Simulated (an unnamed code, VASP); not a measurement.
## CaH4 in VASP and in the unnamed code

```
Ca H
1.0
     3.73310    0.00000    0.00000
     0.00000    3.73310    0.00000
     0.00000    0.00000    3.73310
Ca H
1 4
Direct
  0.00000 0.00000 0.00000
  0.50000 0.00000 0.00000
  0.00000 0.50000 0.00000
  0.00000 0.00000 0.50000
  0.50000 0.50000 0.50000
```

Alike in both runs: task relaxation of cell and atoms; functional PBE; k mesh 6 × 6 × 6; occupations gaussian, width 0.1 eV; no spin polarisation.

|  | VASP | unnamed code |
| --- | --- | --- |
| version | VASP 6.6.1 | unnamed code |
| potentials or method | VASP PAW PBE potentials, release 64 (Ca_sv, H) | scalar-relativistic, plane waves, PAW |
| plane-wave cutoff (eV) | 600 | 420 |
| valence electrons in the cell | 14 | 14 |

The unnamed code gave:

- gap on the k mesh at the Fermi level, each at its own relaxed structure (eV): none
- relaxed volume (Å³/atom): 14.45
- relaxed cell length with the largest relative difference (Å): 4.165
- energy change over the relaxation (meV/atom): -123

Question: Estimate VASP's values.

Answer: gap on the k mesh at the Fermi level, each at its own relaxed structure (eV): none; relaxed volume (Å³/atom): 14.33; relaxed cell length with the largest relative difference (Å): 4.153; energy change over the relaxation (meV/atom): -123.

A gap of «none» marks a metal or a gap that the smearing closes.

Caveats: the volume moved by over 15 % (VASP).

Cost of the runs:

- unnamed code: 12 s of wall time on 1 thread of an Arm Neoverse N1, started by `dft run input.yaml --threads 1 --pin off --max-ram 2048MiB --backend cpu --events-out ev --progress --plain --runs-dir out`.

Each time is that of a single run on a shared host, so it is rough. The unnamed code's time covers its whole relaxation, of 7 steps. The unnamed code was a development build. These times show the scale of the cost.
